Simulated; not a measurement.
**CsCl-type EuCd**

The computed numbers are results of PBE+U (U_eff = 6 eV on Eu 4f), scalar-relativistic (collinear spin) in a plane-wave PAW code at 420 eV, Γ-centred 8×8×8 mesh, 0.05 eV Gaussian smearing. The datasets are the program's generated set soft_2.

```yaml
crystal:
  lattice:
    - [3.99128, 0.00000, 0.00000]
    - [0.00000, 3.99128, 0.00000]
    - [0.00000, 0.00000, 3.99128]
  atoms:
    - { symbol: Eu, position: [0.00000, 0.00000, 0.00000] }
    - { symbol: Cd, position: [0.50000, 0.50000, 0.50000] }
```

The structure was built from a prototype; whether the compound forms in it isn't claimed.

The geometry is fixed. Moments are started on Eu in several ways. q is the propagation vector of an order in a doubled cell, in units of this cell's reciprocal vectors; doubled cells take an equivalent mesh or are counted from a ferromagnetic run in the same cell, unless said otherwise. Energies count from the first row, the state in which the cell was relaxed.

Question: Rank the starts by the energy at which they end, lowest first (meV/atom from the last run of the relaxation).
A. antiparallel, q = (0, 1/2, 1/2)
B. no spin polarisation
C. antiparallel, q = (0, 0, 1/2)
D. antiparallel, q = (1/2, 1/2, 1/2)
E. ferromagnetic

Answer: A (-7.0), E (0.0), C (1.7), D (5.0), B (5010.8).

```
                            start  largest typed moment (μB)  ΔE (meV/atom)  gap on the mesh (eV)  P (GPa)  final spin moments (μB)
                    ferromagnetic                      7.66*            0.0                 metal      0.0                  Eu 6.99
             no spin polarisation                       0.00         5010.8                 metal     -1.4                     none
    antiparallel, q = (0, 0, 1/2)                      7.00*            1.7                 metal      0.0           Eu 6.99, -6.99
  antiparallel, q = (0, 1/2, 1/2)                      7.00*           -7.0                 metal     -0.1           Eu 7.03, -7.03
antiparallel, q = (1/2, 1/2, 1/2)                      7.00*            5.0                 metal      0.0           Eu 6.97, -6.97
```

A star marks runs that didn't start from the typed moments alone: they went on from the state of an earlier run.

The program marks the state without spin polarisation as possibly unstable.

The row without spin polarisation prices the pairing of the open shell's electrons, in one of several fillings that the shell can take under U, not a magnetic ordering energy.

Only orders that fit these small cells were tried, so the real crystal's order may be another.

Scalar-relativistic only: spin–orbit splittings of the heavy atoms' levels are missing. Site moments are of spin, integrated over atomic spheres.

Run times: 7 of the runs behind this (inputs of 2 to 4 atoms) took 4.5 s to 1.7 min of wall time each (median 17 s), on 2 threads of Arm Neoverse V2. Launch command: `dft run input.yaml --threads 2 --pin off --max-ram 2662MiB --backend cpu --events-out ev --progress --plain --runs-dir out`. The hosts were shared, so the times are rough. The program was a development build.
